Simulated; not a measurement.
What a trial cell of HfNb3 relaxes into

Theory: DFT PBE, scalar-relativistic, plane waves, PAW. Cutoff 420 eV, Γ-centred k mesh, Gaussian smearing, no spin polarisation in the final step.

HfNb3 was placed on the Na3As structure type (P6_3/mmc, No. 194), with Hf in place of As, Nb in place of Na, at a guessed volume.

```yaml
crystal:
  lattice:
    - [4.68330, 0.00000, 0.00000]
    - [-2.34165, 4.05585, 0.00000]
    - [0.00000, 0.00000, 8.18184]
  atoms:
    - { symbol: Hf, position: [0.33333, 0.66667, 0.25000] }
    - { symbol: Hf, position: [0.66667, 0.33333, 0.75000] }
    - { symbol: Nb, position: [0.00000, 0.00000, 0.25000] }
    - { symbol: Nb, position: [0.00000, 0.00000, 0.75000] }
    - { symbol: Nb, position: [0.33333, 0.66667, 0.58330] }
    - { symbol: Nb, position: [0.66667, 0.33333, 0.08330] }
    - { symbol: Nb, position: [0.33333, 0.66667, 0.91670] }
    - { symbol: Nb, position: [0.66667, 0.33333, 0.41670] }
```

Cell and atoms relax at zero pressure; the relaxation can't lower the symmetry of the start. After a coarse first stage the cell is made exact in the group found at 0.06 Å.

The zero of energy is the elements' standard structures at the same level; no fitted shifts are applied.

(1) What does it relax into?

(2) What are its volume, energy, density and gap?

Results:

(1) It keeps P6_3/mmc (No. 194). The result has the Na3As structure. Conventional cell: a = 4.863 Å, c = 8.012 Å. Hf has 5 Nb at 2.72–2.81 Å and 6 Nb at 3.09 Å; around Nb on Wyckoff site b (2 atoms of the primitive cell) lie 3 Hf at 2.81 Å and 6 Nb at 3.09 Å; around Nb on Wyckoff site f (4 atoms of the primitive cell) lie 1 Nb at 2.57 Å, 1 Hf at 2.72 Å, 6 Nb at 3.09–3.15 Å and 3 Hf at 3.09 Å.

```
Hf Nb
1.0
     4.86320    0.00000    0.00000
    -2.43160    4.21165    0.00000
     0.00000    0.00000    8.01178
Hf Nb
2 6
Direct
  0.33333 0.66667 0.25000
  0.66667 0.33333 0.75000
  0.00000 0.00000 0.25000
  0.00000 0.00000 0.75000
  0.33333 0.66667 0.58972
  0.66667 0.33333 0.08972
  0.33333 0.66667 0.91028
  0.66667 0.33333 0.41028
```

(2) The volume per atom is 20.51 Å³. The density is 9.25 g/cm³ and the energy over the elements is 0.49 eV/atom. The gap on the 12×12×6 mesh is 0 eV (a metal).

The final run used a 12×12×6 mesh on its 8-atom cell and 0.10 eV smearing. For metals, differences of a few meV/atom aren't resolved. Spin–orbit coupling is left out. A structure relaxed within its symmetry needn't be a true minimum.

Cost: 3 runs of about 8 core-minutes in all, on Arm Neoverse V1 (shared hosts).